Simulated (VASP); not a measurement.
# Sc (an interface model) in VASP: notebook

Aim: see how the results for Sc (an interface model) move with the level of theory and the settings. Levels: PBE, PBE+D3(BJ). Tasks: single point.

Everything below comes from runs of VASP 6.6.1. Logs are shortened: lines on timing, memory, paths and dates and some standing lists are left out, and cuts for length are marked.

## (1) The crystal as given

The cell holds a interface, 12 atoms: a = 3.319 Å, b = 3.319 Å, c = 31.273 Å, α = 90.00°, β = 90.00°, γ = 120.00°.

The cell was built by a generator and needn't be a form met in nature.

## (2) Single point, PBE

INCAR

```
SYSTEM = Sc
PREC = Accurate
ENCUT = 520
EDIFF = 1E-7
ISMEAR = 1
SIGMA = 0.1
LREAL = .FALSE.
LASPH = .TRUE.
NELM = 60
ALGO = Normal
ISIF = 2
LWAVE = .FALSE.
LCHARG = .FALSE.
GGA = PE
KPAR = 4
```

KPOINTS

```
regular mesh
0
G
  23 23 4
  0 0 0
```

POSCAR

```
Sc                                      
1.0
    3.3185146300      0.0000000000      0.0000000000
   -1.6592573100      2.8739180000      0.0000000000
    0.0000000000      0.0000000000     31.2725253806
  Sc            
    12
Direct
     1.0000000000000000    0.0000000000000000    0.0006286235917204
     0.3333330000000032    0.6666669999999968    0.0840649101186867
     0.0000000000000000    0.0000000000000000    0.1659350898813133
     0.3333330000000032    0.6666669999999968    0.2493713764082796
     0.6666669999999968    0.3333330000000032    0.3339619535917225
     0.0000000000000000    0.0000000000000000    0.4173982501186826
     0.6666669999999968    0.3333330000000032    0.4992684198813153
     1.0000000000000000    1.0000000000000000    0.5827047064082816
     0.3333330000000032    0.6666669999999968    0.6672952935917184
     0.6666669999999968    0.3333330000000032    0.7507315801186846
     0.3333330000000032    0.6666669999999968    0.8326017498813175
     0.6666669999999968    0.3333330000000032    0.9160380464082775
```

Potentials or basis: VASP PAW PBE potentials, release 64 (Sc_sv).

Command:

```
$ cat potpaw_PBE.64/Sc_sv/POTCAR > POTCAR
$ mpirun -np 4 vasp_std > vasp.out
```

OUTCAR:

```text
SYSTEM = Sc
   PREC = Accurate
   ENCUT = 520
   EDIFF = 1E-7
   ISMEAR = 1
   LREAL = .FALSE.
   LASPH = .TRUE.
   NELM = 60
   ISIF = 2
   GGA = PE

 ion  position               nearest neighbor table
   1  0.000  0.000  0.001-   2 3.24   2 3.24   2 3.24  12 3.27  12 3.27  12 3.27
   2  0.333  0.667  0.084-   3 3.20   3 3.20   3 3.20   1 3.24   1 3.24   1 3.24
   3  0.000  0.000  0.166-   2 3.20   2 3.20   2 3.20   4 3.24   4 3.24   4 3.24
   4  0.333  0.667  0.249-   3 3.24   3 3.24   3 3.24   5 3.27   5 3.27   5 3.27
   5  0.667  0.333  0.334-   6 3.24   6 3.24   6 3.24   4 3.27   4 3.27   4 3.27
   6  0.000  0.000  0.417-   7 3.20   7 3.20   7 3.20   5 3.24   5 3.24   5 3.24
   7  0.667  0.333  0.499-   6 3.20   6 3.20   6 3.20   8 3.24   8 3.24   8 3.24
   8  0.000  0.000  0.583-   7 3.24   7 3.24   7 3.24   9 3.27   9 3.27   9 3.27
   9  0.333  0.667  0.667-  10 3.24  10 3.24  10 3.24   8 3.27   8 3.27   8 3.27
  10  0.667  0.333  0.751-  11 3.20  11 3.20  11 3.20   9 3.24   9 3.24   9 3.24
  11  0.333  0.667  0.833-  10 3.20  10 3.20  10 3.20  12 3.24  12 3.24  12 3.24
  12  0.667  0.333  0.916-  11 3.24  11 3.24  11 3.24   1 3.27   1 3.27   1 3.27

  LATTYP: Found a hexagonal cell.
 ALAT       =     3.3185146300
 C/A-ratio  =     9.4236515030

  Lattice vectors:

 A1 = (   3.3185146300,   0.0000000000,   0.0000000000)
 A2 = (  -1.6592573100,   2.8739180000,   0.0000000000)
 A3 = (   0.0000000000,   0.0000000000,  31.2725253806)

Analysis of symmetry for initial positions (statically):
=====================================================================
 Subroutine PRICEL returns following result:

  LATTYP: Found a trigonal (rhomboedric) cell.
 ALAT       =    10.5987864916
 COS(alpha) =     0.9509831704

  Lattice vectors:

 A1 = (  -0.0000016559,   1.9159462913, -10.4241750226)
 A2 = (   1.6592556541,  -0.9579717087, -10.4241750226)
 A3 = (  -1.6592539982,  -0.9579745826, -10.4241753354)

   3 primitive cells build up your supercell.

 Routine SETGRP: Setting up the symmetry group for a
 hexagonal supercell.

 Subroutine GETGRP returns: Found 12 space group operations
 (whereof  6 operations were pure point group operations)
 out of a pool of 24 trial point group operations.

The static configuration has the point symmetry C_3v.
 The point group associated with its full space group is D_3d.

Analysis of symmetry for dynamics (positions and initial velocities):
=====================================================================
 Subroutine PRICEL returns following result:

  LATTYP: Found a trigonal (rhomboedric) cell.
 ALAT       =    10.5987864916
 COS(alpha) =     0.9509831704

  Lattice vectors:

 A1 = (  -0.0000016559,   1.9159462913, -10.4241750226)
 A2 = (   1.6592556541,  -0.9579717087, -10.4241750226)
 A3 = (  -1.6592539982,  -0.9579745826, -10.4241753354)

   3 primitive cells build up your supercell.

 Routine SETGRP: Setting up the symmetry group for a
 hexagonal supercell.

 Subroutine GETGRP returns: Found 12 space group operations
 (whereof  6 operations were pure point group operations)
 out of a pool of 24 trial point group operations.

The dynamic configuration has the point symmetry C_3v.
 The point group associated with its full space group is D_3d.

 Subroutine INISYM returns: Found 12 space group operations
 (whereof  6 operations are pure point group operations),
 and found     3 'primitive' translations

----------------------------------------------------------------------------------------

                                     Primitive cell

  volume of cell :      99.4167

  direct lattice vectors                    reciprocal lattice vectors
    -0.000001656  1.915946291-10.424175023    -0.000000298  0.347956868 -0.031976951
     1.659255654 -0.957971709-10.424175023     0.301340245 -0.173978171 -0.031976951
    -1.659253998 -0.957974583-10.424175335    -0.301339937 -0.173978692 -0.031976951

  length of vectors
    10.598786492 10.598785969 10.598786277     0.349423106  0.349423629  0.349423623

  position of ions in fractional coordinates (direct lattice)
     0.999371376  0.999371376  0.999371376
     0.582601750  0.582601750  0.582601750
     0.834064910  0.834064910  0.834064910
     0.417295294  0.417295294  0.417295294

  ion indices of the primitive-cell ions
   primitive index   ion index
                 1           1
                 2           6
                 3           3
                 4           8

----------------------------------------------------------------------------------------

 KPOINTS: regular mesh

Automatic generation of k-mesh.
 Grid dimensions read from file:
 generate k-points for:   23   23    4

 Generating k-lattice:

  Cartesian coordinates                     Fractional coordinates (reciprocal lattice)
     0.013101723  0.007564283  0.000000000     0.043478261  0.000000000  0.000000000
     0.000000000  0.015128567  0.000000000     0.000000000  0.043478261  0.000000000
     0.000000000  0.000000000  0.007994238     0.000000000  0.000000000  0.250000000

  Length of vectors
     0.015128567  0.015128567  0.007994238

  Shift w.r.t. Gamma in fractional coordinates (k-lattice)
     0.000000000  0.000000000  0.000000000

 Subroutine IBZKPT returns following result:
 ===========================================

 Found    212 irreducible k-points:

 Following reciprocal coordinates:
            Coordinates               Weight
  0.000000  0.000000  0.000000      1.000000
  0.043478 -0.000000  0.000000      6.000000
  0.086957  0.000000  0.000000      6.000000
  0.130435 -0.000000  0.000000      6.000000
  0.173913  0.000000  0.000000      6.000000
  0.217391  0.000000  0.000000      6.000000
[... 16 lines left out ...]
  0.478261  0.043478  0.000000      6.000000
  0.086957  0.086957  0.000000      6.000000
 [... further k-points ...]
   k-points           NKPTS =    212   k-points in BZ     NKDIM =    212   number of bands    NBANDS=     79
   number of dos      NEDOS =    301   number of ions     NIONS =     12
   total plane-waves  NPLWV = 188160
   dimension x,y,z NGX =    28 NGY =   28 NGZ =  240
   dimension x,y,z NGXF=    56 NGYF=   56 NGZF=  480
   ions per type =              12
   NGX,Y,Z   is equivalent  to a cutoff of  14.03, 14.03, 12.76 a.u.
   NGXF,Y,Z  is equivalent  to a cutoff of  28.05, 28.05, 25.52 a.u.
 SYSTEM =  Sc
   PREC   = accura    normal or accurate (medium, high low for compatibility)
   ISTART =      0    job   : 0-new  1-cont  2-samecut
   ICHARG =      2    charge: 1-file 2-atom 10-const
   ISPIN  =      1    spin polarized calculation?
   LNONCOLLINEAR =      F non collinear calculations
   LSORBIT =      F    spin-orbit coupling
   LASPH  =      T    aspherical Exc in radial PAW
   ENCUT  =  520.0 eV  38.22 Ry    6.18 a.u.   6.17  6.17 58.15*2*pi/ulx,y,z
   NELM   =     60;   NELMIN=  2; NELMDL= -5     # of ELM steps
   EDIFF  = 0.1E-06   stopping-criterion for ELM
   LREAL  =      F    real-space projection
   EDIFFG = 0.1E-05   stopping-criterion for IOM
   NSW    =      0    number of steps for IOM
   IBRION =     -1    ionic relax: 0-MD 1-quasi-New 2-CG
   NFREE  =      0    steps in history (QN), initial steepest desc. (CG)
   ISIF   =      2    stress and relaxation
   ISYM   =      2    0-nonsym 1-usesym 2-fastsym
   POTIM  = 0.5000    time-step for ionic-motion
   TEBEG  =    0.0;   TEEND  =   0.0 temperature during run
   PSTRESS=    0.0 pullay stress
   NELECT =     132.0000    total number of electrons
   NUPDOWN=      -1.0000    fix difference up-down
   EMIN   =  10.00;   EMAX   =-10.00  energy-range for DOS
   EFERMI =   0.00;   METHOD = LEGACY
   ISMEAR =     1;   SIGMA  =   0.10  broadening in eV -4-tet -1-fermi 0-gaus
   EFERMI_NEDOS =   21; number of points for ismear=-14 and -15
   IALGO  =     38    algorithm
   IMIX   =      4    mixing-type and parameters
     AMIX     =   0.40;   BMIX     =  1.00
     AMIX_MAG =   1.60;   BMIX_MAG =  1.00
  volume/ion in A,a.u.               =      24.85       167.72
  Fermi-wavevector in a.u.,A,eV,Ry     =   1.247592  2.357606 21.177263  1.556485
  Thomas-Fermi vector in A             =   2.381717
   LORBIT       =      0    0 simple, 1 ext, 2 COOP (PROOUT), +10 PAW based schemes
   GGA     = PE    functional components
   LHFCALC =     F    Hartree Fock is set to
   AEXX    =    0.0000 exact exchange contribution
   IVDW    =     0    specifies the selected vdW correction
   LEPSILON=     F    determine dielectric tensor
   LRPA    =     F    only Hartree local field effects (RPA)
 non-spin polarized calculation
 Methfessel and Paxton  Order N= 1 SIGMA  =   0.10
  energy-cutoff  :      520.00
  volume of cell :      298.25
 maximum number of plane-waves:      8084
 NGX is ok and might be reduce to    28
   NGX = 13   NGY = 13   NGZ =117

 number of electron     132.0000009 magnetization

 Free energy of the ion-electron system (eV)
  ---------------------------------------------------
  ext. energy  EPLUGINS =         0.00000000
  ---------------------------------------------------
  free energy    TOTEN  =       -74.68933016 eV

  energy without entropy =      -74.68281346  energy(sigma->0) =      -74.68715793

 E-fermi :   3.6655     XC(G=0):  -9.8420

 val. band max:        3.6651965247   @ k =   0.2174   0.2174   0.5000
 cond. band min:       3.6664696778   @ k =   0.1304   0.0870   0.5000
 fundamental gap:      0.0012731531
 Fermi energy:         3.6655049378

 k-point     1 :       0.0000    0.0000    0.0000
  band No.  band energies     occupation
      1     -45.8232      2.00000
      2     -45.8227      2.00000
      3     -45.8227      2.00000
      4     -45.7945      2.00000
      5     -45.7945      2.00000
      6     -45.7936      2.00000
[... 70 lines left out ...]
     77       5.1755     -0.00000
     78       5.1780     -0.00000
[... 1861 lines left out ...]
     77       5.1591     -0.00000
     78       5.1659     -0.00000

 [... further k-points ...]

 [bands above 78 left out]

------------------------ aborting loop because EDIFF is reached ----------------------------------------

  FORCE on cell =-STRESS in cart. coord.  units (eV):
  Direction    XX          YY          ZZ          XY          YZ          ZX
  --------------------------------------------------------------------------------------
  -------------------------------------------------------------------------------------
  Total       -1.4117696     -1.4117697      0.1357046     -0.0000000      0.0000000      0.0000000
  in kB       -7.5839132     -7.5839133      0.7289943     -0.0000000      0.0000000      0.0000000
  external PRESSURE =      -4.8129441 kB  Pullay stress =       0.0000000 kB

 VOLUME and BASIS-vectors are now :
 -----------------------------------------------------------------------------
  energy-cutoff  :      520.00
  volume of cell :      298.25
      direct lattice vectors                 reciprocal lattice vectors
     3.318514630  0.000000000  0.000000000     0.301339639  0.173978519  0.000000000
    -1.659257310  2.873918000  0.000000000     0.000000000  0.347957040  0.000000000
     0.000000000  0.000000000 31.272525381     0.000000000  0.000000000  0.031976951

 POSITION                                       TOTAL-FORCE (eV/Angst)
 -----------------------------------------------------------------------------------
      0.00000      0.00000      0.01966         0.000000     -0.000000      0.009778
     -0.00000      1.91595      2.62892         0.000000     -0.000000     -0.004532
      0.00000      0.00000      5.18921        -0.000000     -0.000000      0.004532
     -0.00000      1.91595      7.79847        -0.000000     -0.000000     -0.009778
      1.65926      0.95797     10.44383         0.000000      0.000000      0.009778
      0.00000      0.00000     13.05310         0.000000      0.000000     -0.004532
      1.65926      0.95797     15.61338        -0.000000     -0.000000      0.004532
      0.00000      0.00000     18.22265        -0.000000     -0.000000     -0.009778
     -0.00000      1.91595     20.86801         0.000000      0.000000      0.009778
      1.65926      0.95797     23.47727         0.000000      0.000000     -0.004532
     -0.00000      1.91595     26.03756        -0.000000     -0.000000      0.004532
      1.65926      0.95797     28.64682        -0.000000     -0.000000     -0.009778
 -----------------------------------------------------------------------------------
    total drift:                                0.000000      0.000000     -0.000689

  FREE ENERGIE OF THE ION-ELECTRON SYSTEM (eV)
  ---------------------------------------------------
  free  energy   TOTEN  =       -74.6893301604 eV

  energy  without entropy=      -74.6828134570  energy(sigma->0) =      -74.68715793
```

It took 22 min on 4 MPI ranks of Intel Xeon 6975P-C (Granite Rapids), shared host; peak memory 2.8 GiB.

Results:

* Free energy: -74.6893 eV
* Pressure: -0.5 GPa
* Largest force: 0.010 eV/Å
* Band gap on the k mesh: none (metal or under the smearing width)

Forces in eV/Å, atoms in the order of the input:
```
Sc   0.000  0.000  0.010
Sc   0.000  0.000 -0.005
Sc   0.000  0.000  0.005
Sc   0.000  0.000 -0.010
Sc   0.000  0.000  0.010
Sc   0.000  0.000 -0.005
Sc   0.000  0.000  0.005
Sc   0.000  0.000 -0.010
Sc   0.000  0.000  0.010
Sc   0.000  0.000 -0.005
Sc   0.000  0.000  0.005
Sc   0.000  0.000 -0.010
```

Stress tensor (GPa, compression positive):
```
-0.76  0.00  0.00
 0.00 -0.76  0.00
 0.00  0.00  0.07
```

[end of part 1 of 3]
